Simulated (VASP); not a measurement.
Set up this calculation in VASP 6.6.1, as the native input.

```
Task                   : relaxation of cell and atoms
Functional             : PBEsol
Potentials or basis    : VASP PAW PBE potentials, release 64 (Si)
Cutoff                 : 600 eV
k mesh                 : 6 × 6 × 6
Occupations            : gaussian, width 0.1 eV
Spin                   : no spin polarisation
Dipole correction      : no
Further INCAR settings : ALGO = Normal; EDIFF = 1e-06; IBRION = 2; EDIFFG = -0.04; NSW = 90; ISIF = 3
```

The structure of Si lies in POSCAR:

```
Si
1.0
    1.6307939429      0.9415393220      2.1058917397
   -1.6307939429      0.9415393220      2.1058917397
    0.0000000000     -1.8830786438      2.1058917397
Si
1
Direct
    0.0000000000      0.0000000000      0.0000000000
```

The cell was built by a generator and needn't be a form met in nature.

The input as run:

INCAR

```
PREC     = Accurate       # precision mode
ENCUT    = 600            # plane-wave cutoff, eV
EDIFF    = 1E-6           # SCF threshold, eV
ISMEAR   = 0              # smearing method
SIGMA    = 0.1            # smearing width, eV
LREAL    = False          # projectors in reciprocal space
LASPH    = True           # aspherical terms in the spheres
NELM     = 100            # most SCF steps
ALGO     = Normal         # electronic algorithm
ISIF     = 3              # what is computed and relaxed
LWAVE    = False          # write WAVECAR
LCHARG   = False          # write CHGCAR
GGA      = PS             # functional
IBRION   = 2              # ionic algorithm
NSW      = 90             # ionic steps
EDIFFG   = -0.04          # ionic threshold
```

KPOINTS

```
regular mesh
0
Gamma
  6 6 6
```

Potentials or basis: VASP PAW PBE potentials, release 64 (Si).

Command:

```bash
$ cat potpaw_PBE.64/Si/POTCAR > POTCAR
$ mpirun -np 1 vasp_std > vasp.out
```

Results of the run:

```json
{"Relaxed volume": "14.58 Å³/atom", "Relaxed cell": "a = 2.547 Å, b = 2.547 Å, c = 2.547 Å, α = 72.30°, β = 72.30°, γ = 72.30°", "Space group after relaxing (to 0.05 Å)": "R-3m (No. 166)", "Energy gained by relaxing": "311.0 meV/atom", "Ionic steps": "4", "Pressure after relaxing": "-0.2 GPa", "Band gap on the k mesh": "none (metal or under the smearing width)"}
```

Caveat: the k mesh is coarse (spacing up to 0.41 Å⁻¹), so the values aren't converged; the volume moved by over 15 % at a fixed basis, so the end points are rough; the PAW data sets were made with another functional, which shifts forces and pressure a little.

It took 4.5 s on 1 thread of Intel(R) Xeon(R) Platinum 8488C (Sapphire Rapids), on a shared host, peak memory 0.13 GiB.
